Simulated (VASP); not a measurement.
The system is TmS.

```
Tm S
1.0
     0.00000    2.89907    2.89907
     2.89907    0.00000    2.89907
     2.89907    2.89907    0.00000
Tm S
1 1
Direct
  0.50000 0.50000 0.50000
  0.00000 0.00000 0.00000
```

The cell comes from a database or a generator and needn't be the stable form of this composition.

- Program: VASP 6.6.1
- Task: relaxation of cell and atoms
- Functional: PBE
- Dispersion: D2
- Potentials or basis: VASP PAW PBE potentials, release 64 (Tm, S)
- Cutoff: 600 eV
- k mesh: 6 × 6 × 6
- Occupations: fermi-dirac, width 0.05 eV
- Spin: collinear spin, ferromagnetic start
- Starting moments: [2.0, 0.0] μB

At the start: pressure -16.4 GPa; volume 24.37 Å³/atom.

**Question.** How do energy, volume and symmetry change on relaxing?

**Answer.** Over 7 steps the energy falls by 276.9 meV/atom and the volume is 18.76 Å³/atom (-23.0 %); space group Fm-3m (No. 225, to 0.05 Å); moment 0.01 μB per cell.

Step by step:
| step | energy change (eV) | largest force (eV/Å) | pressure (GPa) | volume (Å³) |
| --- | --- | --- | --- | --- |
| 1 | 0.0000 | 0.0000 | -16.35 | 48.73 |
| 2 | -0.4851 | 0.0000 | 24.57 | 33.21 |
| 3 | -0.5529 | 0.0000 | -1.00 | 37.79 |
| 4 | -0.5537 | 0.0000 | -0.25 | 37.58 |
| 5 | -0.5535 | 0.0000 | 0.52 | 37.38 |
| 6 | -0.5534 | 0.0000 | -0.74 | 37.69 |
| 7 | -0.5538 | 0.0000 | 0.04 | 37.52 |

Final structure:
```
CELL_PARAMETERS angstrom
0.00000 2.65720 2.65720
2.65720 0.00000 2.65720
2.65720 2.65720 0.00000
ATOMIC_POSITIONS crystal
Tm 0.50000 0.50000 0.50000
S 0.00000 0.00000 0.00000
```

Caveat: the magnetic or orbital state may not be the lowest; atom-pairwise D2, TS and ULG terms overbind metals; the electronic state changed during the relaxation; the volume moved by over 15 % at a fixed basis, so the end points are rough; without U or exact exchange the f levels are misplaced, which can close gaps and shift moments and volumes; pairwise dispersion overbinds metals, which lowers pressure and volume.

Timing: the PBE+D2 cell relaxation behind this (2 atoms in its input) took 16 min on one MPI rank of Intel Xeon Platinum 8375C (Ice Lake). Command: `mpirun -np 1 vasp_std > vasp.out`. The host was shared, so the time is rough.
